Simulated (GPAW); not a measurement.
The system is MnSe.

```
CELL_PARAMETERS angstrom
3.36745 0.00000 0.00000
0.00000 3.36745 0.00000
0.00000 0.00000 3.36745
ATOMIC_POSITIONS crystal
Mn 0.00000 0.00000 0.00000
Se 0.50000 0.50000 0.50000
```

The cell comes from a database or a generator and needn't be the stable form of this composition.

Base run:

```yaml
Program: GPAW 26.7.0
Functional: PBE
Potentials_or_basis: GPAW PAW data sets (gpaw-data 1.2.1)
Cutoff: 600 eV
Basis: pw
k_mesh: 6 × 6 × 6
Occupations: gaussian, width 0.05 eV
Spin: collinear spin, ferromagnetic start
Starting_moments: "[4.0, 0.0] μB"
Hubbard_terms: Mn d U = 7 eV
```

Its results: band gap on the k mesh none (metal or under the smearing width); pressure 7.8 GPa; net moment 4.94 μB per cell; site moments Mn +4.60; Se -0.00 μB.

Task: The run is repeated on the same cell with these changes: hubbard terms from Mn d U = 7 eV to Mn d U = 3 eV. What comes out?

Result: Band gap on the k mesh none (metal or under the smearing width); pressure 3.8 GPa; net moment 4.82 μB per cell; site moments Mn +4.41; Se +0.03 μB.

Caveats: a cell with one magnetic atom can't hold antiferromagnetic order, which such compounds often take.

Of two timed runs behind this (PBE+U single point; inputs of 2 atoms), the shorter took 6.5 s of wall time and the longer 6.9 s, on one thread of AMD EPYC 9R45 (Zen 5). The hosts were shared with other jobs, which can slow a run.
